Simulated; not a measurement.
# VReSb, a cell with a point defect

```
V Re Sb
1.0
    -0.10307    3.10158    3.05316
     2.89453    0.02681    2.92328
     2.95354    3.03071   -0.03219
V Re Sb
1 1 1
Direct
  0.25243 0.21938 0.26945
  0.51895 0.46805 0.50550
  0.00438 0.02258 0.95823
```

Level: PBEsol, spin-orbit coupling; 420 eV; 5×5×5 (shifted by 0, 0.5, 0 steps) mesh; fermi-dirac occupations (width 0.1 eV); the program, fixed geometry.

The state carries no moments; the state need not be the lowest.

Forces: The largest is on Sb3: 2.74 eV/Å, components (1.16, 1.41, -2.03). It makes 165° with the line to a nearest neighbour, V1 at 2.40 Å, pointing away from it.
Charges: Bader charges in e: V +0.70, Re -0.50, Sb -0.20. In the mean V gives up most and Re takes most.
Stress: The pressure is -1.0 GPa (compression positive), so with the atoms held at these fractions the cell would first shrink; the forces are large, so a full relaxation may end otherwise. The principal stresses -9.4, -5.0, 11.5 GPa differ, so its shape would change too.
At the Fermi level: It is a metal, with about 2.9 states/eV a cell as the mean within 0.25 eV of the Fermi level, mostly V d (59 %) and Re d (25 %).

Origin: a cell with a point defect, so it need not be a known compound. Caveats: the k mesh is coarse if the cell is a metal; atoms or cell far from equilibrium; the SCF threshold is loose for a stress.

Cost: the run behind this (3 atoms in its input) took 3.3 min (wall time) on 2 threads (processor not recorded). The program was a development build.
